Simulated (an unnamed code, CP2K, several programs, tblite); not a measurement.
Energy against volume for YN in the zincblende structure, at fixed shape and fractional coordinates, computed by several methods (PBE and r2SCAN, where shown, with plane waves in the unnamed code); the cell shown is that of r2SCAN. Space group F-43m (No. 216), cubic; conventional cell a = 5.267 Å, 18.27 Å³ an atom. Y is surrounded by 4 N at 2.28 Å; N is surrounded by 4 Y at 2.28 Å. Spin-unpolarised throughout. Whether this structure exists isn't addressed. Energies count from each curve's lowest point; fits are third-order Birch-Murnaghan.

```cif
data_structure
_symmetry_space_group_name_H-M 'F-43m'
_symmetry_Int_Tables_number 216
_cell_length_a 5.2674
_cell_length_b 5.2674
_cell_length_c 5.2674
_cell_angle_alpha 90.000
_cell_angle_beta 90.000
_cell_angle_gamma 90.000
_cell_volume 146.15
loop_
_atom_site_label
_atom_site_type_symbol
_atom_site_symmetry_multiplicity
_atom_site_Wyckoff_symbol
_atom_site_fract_x
_atom_site_fract_y
_atom_site_fract_z
_atom_site_occupancy
Y1 Y 4 a 0.00000 0.00000 0.00000 1
N1 N 4 d 0.25000 0.25000 0.75000 1
```

PBE/SZV (CP2K), on the shape of the cell shown:
```csv
V (Å³/atom),E (meV/atom)
16.077,57.96
17.173,0.00
18.269,9.12
19.365,66.84
20.461,159.58
```
V₀ = 17.53 Å³ an atom and B₀ = 140 GPa.

PBE/DZVP (CP2K), on the shape of the cell shown:

| V (Å³/atom) | E (meV/atom) |
| --- | --- |
| 16.077 | 131.96 |
| 17.173 | 33.31 |
| 18.269 | 0.00 |
| 19.365 | 15.58 |
| 20.461 | 67.73 |

V₀ = 18.42 Å³ an atom and B₀ = 114 GPa.

PBE, on the shape of its own relaxed cell:
```tsv
V (Å³/atom)	E (meV/atom)
17.283	25.65
17.835	6.10
18.386	0.00
18.938	5.50
19.489	21.08
```
V₀ = 18.39 Å³ an atom and B₀ = 112 GPa.

GFN1-xTB (tblite), on the shape of the cell shown, as a cluster of 64 atoms at the zone centre:

| V (Å³/atom) | E (meV/atom) |
| --- | --- |
| 16.077 | 40.36 |
| 17.173 | 10.13 |
| 18.269 | 0.00 |
| 19.365 | 3.88 |
| 20.461 | 17.80 |

This method gives a far smaller gap than DFT, or none.
V₀ = 18.45 Å³ an atom and B₀ = 32 GPa.

GFN2-xTB (tblite), on the shape of the cell shown, as a cluster of 64 atoms at the zone centre:
```
V (Å³/atom)  E (meV/atom)
     16.077          2.03
     17.173          0.00
     18.269          0.05
     19.365          2.34
     20.461         10.75
```
This method gives a far smaller gap than DFT, or none.
The fit gives a pressure derivative B′ of -11.3, outside the usual 2 to 7: a trait of the method or a rough curve, so no modulus is quoted.

Wall-clock times, where recorded: PBE single point in the unnamed code (5 runs, 2 atoms), 0.58 to 0.67 s each on 2 threads. They ran on Arm Neoverse V2. The times give a sense of scale. The hosts were shared with other jobs. The unnamed code was a development build.
